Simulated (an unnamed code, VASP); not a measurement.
# SnS: VASP beside the unnamed code

File INCAR:

```
ALGO     = Fast           # electronic algorithm
EDIFF    = 1E-6           # SCF threshold, eV
EDIFFG   = -0.02          # ionic threshold
ENCUT    = 600            # plane-wave cutoff, eV
GGA      = PS             # functional
IBRION   = 2              # ionic algorithm
ISIF     = 3              # what is computed and relaxed
ISMEAR   = -1             # smearing method
LASPH    = True           # aspherical terms in the spheres
LCHARG   = False          # write CHGCAR
LREAL    = False          # projectors in reciprocal space
LWAVE    = False          # write WAVECAR
NELM     = 100            # most SCF steps
NSW      = 60             # ionic steps
PREC     = Accurate       # precision mode
SIGMA    = 0.05           # smearing width, eV
```

KPOINTS

```
k-points
0
Gamma
  7 7 7
```

The input POSCAR:

```
SnS
1.0
    3.6631762100      0.0000000000      0.0000000000
    0.0000000000      3.6631762100      0.0000000000
    0.0000000000      0.0000000000      3.6631762100
Sn S
1 1
Direct
    0.0000000000      0.0000000000      0.0000000000
    0.5000000000      0.5000000000      0.5000000000
```

Contents of input.yaml:

```yaml
crystal:
  lattice:
    - [3.66317621, 0.0, 0.0]
    - [0.0, 3.66317621, 0.0]
    - [0.0, 0.0, 3.66317621]
  atoms:
    - { symbol: Sn, position: [0.0, 0.0, 0.0] }
    - { symbol: S, position: [0.5, 0.5, 0.5] }
hamiltonian:
  xc: pbesol
  pseudopotentials: { kind: paw }
kpoints:
  mp_grid: { grid: [7, 7, 7] }
scf:
  occupations: { method: fermi_dirac, width: 0.05 }
output:
  forces: true
  stress: true
  eigenvalues: true
relax:
  f_tol: 0.01
  max_steps: 40
  cell: { stress_tol: 0.05 }
```

The cell was built by a generator and needn't be a form met in nature.

Alike in both runs: task relaxation of cell and atoms; functional PBEsol; k mesh 7 × 7 × 7; occupations fermi-dirac, width 0.05 eV; no spin polarisation.

|  | VASP | unnamed code |
| --- | --- | --- |
| version | VASP 6.6.1 | unnamed code |
| potentials or method | VASP PAW PBE potentials, release 64 (Sn_d, S) | unnamed-code PAW |
| plane-wave cutoff (eV) | 600 | 420 |
| valence electrons in the cell | 20 | 20 |

|  | VASP | unnamed code | unnamed code less VASP |
| --- | --- | --- | --- |
| gap on the k mesh at the Fermi level, each at its own relaxed structure (eV) | none | none | - |
| relaxed volume (Å³/atom) | 21.18 | 21.22 | +0.037 |
| relaxed cell length with the largest relative difference (Å) | 3.486 | 3.488 | +0.0020 |
| energy change over the relaxation (meV/atom) | -88 | -89 | -0.6 |

A gap of «none» marks a metal or a gap that the smearing closes.

Caveats: the PAW data sets were made with another functional, which shifts forces and pressure a little (VASP); the plane-wave basis is chosen anew once the cell has moved, so the energies of steps on either side of that aren't comparable (unnamed code); the PAW data sets come from PBE, with cores solved anew for the run's functional, which leaves a small shift of forces and pressure (unnamed code).

How long it took:

|  | VASP | unnamed code |
| --- | --- | --- |
| wall time | not given | 2 s |
| run on | 1 core | 2 threads |
| processor | AMD EPYC 7R43 (Zen 3) | Arm Neoverse V2 |
| launch command | `mpirun -np 1 vasp_std > vasp.out` | `dft run input.yaml --threads 2 --pin off --max-ram 5632MiB --backend cpu --events-out ev --progress --plain --runs-dir out` |

Each run was timed once on a shared host, so it is rough. The unnamed code's time covers its whole relaxation, of 4 steps. The unnamed code was a development build. These times show the scale of the cost.
